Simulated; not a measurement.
# Relaxing an invented TiRuN2 structure

Method: DFT PBE, scalar-relativistic, plane waves, PAW. Cutoff 420 eV, Gaussian smearing, Γ-centred meshes. Cell and atoms relax first on a coarse mesh, the cell is then made exact in the group found at 0.06 to 0.08 Å, and last on a converged mesh; the steps can't lower the symmetry of their start. Collinear spin, starting moments Ti 1.0 (×2); Ru 1.0 (×2) μB; the moments died out early, so the last step has no spin.

This trial cell of TiRuN2 was written down by chemical analogy (I-42d, No. 122). Its size is a guess.

```cif
data_structure
_symmetry_space_group_name_H-M 'I-42d'
_symmetry_Int_Tables_number 122
_cell_length_a 4.5400
_cell_length_b 4.5400
_cell_length_c 9.0000
_cell_angle_alpha 90.000
_cell_angle_beta 90.000
_cell_angle_gamma 90.000
_cell_volume 185.50
loop_
_atom_site_label
_atom_site_type_symbol
_atom_site_symmetry_multiplicity
_atom_site_Wyckoff_symbol
_atom_site_fract_x
_atom_site_fract_y
_atom_site_fract_z
_atom_site_occupancy
Ti1 Ti 4 a 0.00000 0.00000 0.00000 1
Ru1 Ru 4 b 0.50000 0.50000 0.00000 1
N1 N 8 d 0.25000 0.25000 0.37500 1
```

Formation energies are uncorrected and refer to the elements' standard structures at the same level (N₂ as a molecule).

Task: Where does the relaxation end?

Result: The symmetry stays I-42d (No. 122). The end has the chalcopyrite type. The volume per atom grows by 3.3 %, from 11.6 to 12.0 Å³. The shortest distance goes from 1.96 Å (Ru–N and Ti–N) to 1.97 Å (Ti–N). Conventional cell: a = 4.536 Å, c = 9.311 Å. Ti has 4 N at 1.97 Å, 8 Ru at 3.21–3.25 Å and 4 Ti at 3.25 Å; around Ru lie 4 N at 1.99 Å, 8 Ti at 3.21–3.25 Å and 4 Ru at 3.25 Å; around N lie 2 Ti at 1.97 Å and 2 Ru at 1.99 Å.

```cif
data_structure
_symmetry_space_group_name_H-M 'I-42d'
_symmetry_Int_Tables_number 122
_cell_length_a 4.5358
_cell_length_b 4.5358
_cell_length_c 9.3108
_cell_angle_alpha 90.000
_cell_angle_beta 90.000
_cell_angle_gamma 90.000
_cell_volume 191.56
loop_
_atom_site_label
_atom_site_type_symbol
_atom_site_symmetry_multiplicity
_atom_site_Wyckoff_symbol
_atom_site_fract_x
_atom_site_fract_y
_atom_site_fract_z
_atom_site_occupancy
Ti1 Ti 4 a 0.00000 0.00000 0.00000 1
Ru1 Ru 4 b 0.50000 0.50000 0.00000 1
N1 N 8 d 0.25000 0.25497 0.37500 1
```

Task: Give its energy and gap.

Result:

| Item | Value |
| --- | --- |
| Formation energy | −0.51 eV/atom |
| Gap on the 10×10×10 mesh of the 8-atom cell | 0 eV (a metal) |

The last run used Gaussian smearing of 0.10 eV. A structure relaxed within its symmetry needn't be a true minimum. Another cell of the same search, in P3m1, lies 56 meV/atom lower, so this cell isn't the stable form at this level.

Cost: 3 of the runs behind this (PBE cell relaxation; inputs of 4 to 8 atoms) took 69 s to 3 min of wall time each, on one thread of Intel Xeon at 2.7 GHz. Launch command: `dft run input.yaml --threads 1 --pin off --max-ram 2560MiB --backend cpu --events-out ev --progress --plain --runs-dir out`. The hosts were shared with other jobs. The program was a development build.
